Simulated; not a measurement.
An input:

```yaml
crystal:
  lattice:
    - [0.0, 2.4426911866, 2.4426911866]
    - [2.4426911866, 0.0, 2.4426911866]
    - [2.4426911866, 2.4426911866, 0.0]
  atoms:
    - { symbol: Mn, position: [0.125, 0.125, 0.125] }
    - { symbol: Mn, position: [0.875, 0.875, 0.875] }
hamiltonian:
  xc: pbe
  pseudopotentials:
    kind: paw
    paw:
      Mn: "pseudopotentials/Mn.paw"
basis:
  ecutwfc: 420
  fft_grid_basis: typed
kpoints:
  mp_grid: { grid: [18, 18, 18], shift: [0, 0, 0] }
magnetization:
  spin_polarized: false
scf:
  occupations: { method: fermi_dirac, width: 0.1 }
output:
  stress: true
```

Output

```
Engine: dft, x86_64-unknown-linux-gnu
Pseudopotentials: kind: paw
Pseudopotential: Mn, paw, valence charge 15, recommended cutoff 420 eV (normal) 
Functional definition: PBE
  parameter kappa = 0.804
  parameter beta = 0.06672455060314922
  exchange = pbe_x(kappa = kappa, mu = beta*pi^2/3)
  correlation = pbe_c(beta = beta)
Crystal: 2 atoms, lattice volume = 29.150 Å³
Basis set: ecut = 420 eV, 537 PW (Γ)
Bands: 19, of which v1, the nominal top of the filled ones, is band 15 counted from 1 (14 counted from 0)
Symmetry: 48 space group operations
Space group: Fd-3m (ITA 227), of the structure as read, at distance tolerance 3.1e-5 Å
k-points: 195 of 5832
Non-local potential: Mn, projectors of the file, l = 0: 3, l = 1: 2, l = 2: 3, l = 3: 1
PAW form: soft (Blöchl's): semilocal exchange-correlation on the pseudo side does not see the compensation charge
PAW one-centre angular grid: Mn, 590 points (default); XC on 64 Gauss nodes
Initial density: superposition of atomic densities (neutral atoms: chi_scale 0, normalization atom), corrected by the library's trained network
Initial wavefunctions: pseudopotential atomic-orbital guess
Functional: x = pbe(κ = 0.804, μ = 0.2195149727645171), c = pbe(β = 0.06672455060314922)
SCF iter   1: F=—  HF=-7794.857202 eV  |F-HF|=—  |Δ(HF+E_count)|=         —  Δρ=7.94e-3  dr2=1.11e-2  ethr=1.77e-3  ⟨swp⟩=3.1  Hψ=13797  notcnv=0
SCF iter   2: F=—  HF=-7794.857571 eV  |F-HF|=—  |Δ(HF+E_count)|=   3.69e-4  Δρ=4.29e-3  dr2=2.59e-3  ethr=3.70e-5  ⟨swp⟩=2.2  Hψ=7659  notcnv=0
SCF iter   3: F=—  HF=-7794.858276 eV  |F-HF|=—  |Δ(HF+E_count)|=   7.04e-4  Δρ=1.15e-3  dr2=2.45e-4  ethr=8.65e-6  ⟨swp⟩=2.0  Hψ=4424  notcnv=0
SCF iter   4: F=—  HF=-7794.858356 eV  |F-HF|=—  |Δ(HF+E_count)|=   8.03e-5  Δρ=3.88e-4  dr2=3.09e-5  ethr=8.16e-7  ⟨swp⟩=2.0  Hψ=5142  notcnv=0
SCF iter   5: F=—  HF=-7794.858366 eV  |F-HF|=—  |Δ(HF+E_count)|=   1.01e-5  Δρ=9.39e-5  dr2=2.26e-6  ethr=1.03e-7  ⟨swp⟩=2.0  Hψ=5064  notcnv=0
SCF iter   6: F=—  HF=-7794.858368 eV  |F-HF|=—  |Δ(HF+E_count)|=   1.65e-6  Δρ=2.53e-5  dr2=1.22e-7  ethr=7.52e-9  ⟨swp⟩=2.0  Hψ=5259  notcnv=0
SCF iter   7: F=-7794.858368 eV  HF=-7794.858368 eV  |F-HF|=8.01e-9  |Δ(HF+E_count)|=  4.20e-10  Δρ=6.63e-6  dr2=1.47e-8  ethr=3.33e-10  ⟨swp⟩=4.2  Hψ=13455  notcnv=0
SCF 1 converged in 7 iterations: F = -7794.858368 eV  dr2 = 1.47e-8
SCF converged after 7 iterations
Free energy (F): -7794.858368 eV
Harris-Foulkes:  -7794.858368 eV  (|F-HF|=8.01e-9)
Internal energy: -7794.795264 eV  (E = F + TS)
E sigma→0 (E₀):  -7794.826816 eV
Entropy (-TS):   -0.063104 eV (-31.552 meV/atom)
Fermi energy:    13.722809 eV
--- Per-component energies (eV) ---
  E_band       = -498.917327
  E_kinetic    = 620.431225
  E_local      = -4282.790718  (includes V_loc(G=0)·N_el)
  E_nonlocal   = 482.431215
  E_hartree    = 1786.279587
  E_xc         = -228.995039
  E_vxc        = -293.249028  (∫ρ·V_xc dr)
  E_paw        = -2599.699117  (= ΣΔE_a)
  E_vpaw       = -598.308318  (= ΣTr[D̂ρ^β])
  E_aug_tail   = -0.000019  (compensation charges beyond the density's cutoff)
  E_ewald      = -3572.452398
  E_smearing   = -0.063104  (= −TS)
  E_closure    = -0.000000  (closes the sum)
  Σ components = -7794.858368   (vs F -7794.858368, Δ=0.00e0)
--- Stress (GPa, compression-positive) ---
        6.440245      -0.000000      -0.000000
       -0.000000       6.440245       0.000000
        0.000000      -0.000000       6.440245
  P = ⅓ Tr σ = 6.4402 GPa (64.402 kbar)
```

Run time: the PBE equation of state behind this (2 atoms in its input) needed 7.6 s on one thread (processor not recorded). The program was a development build.
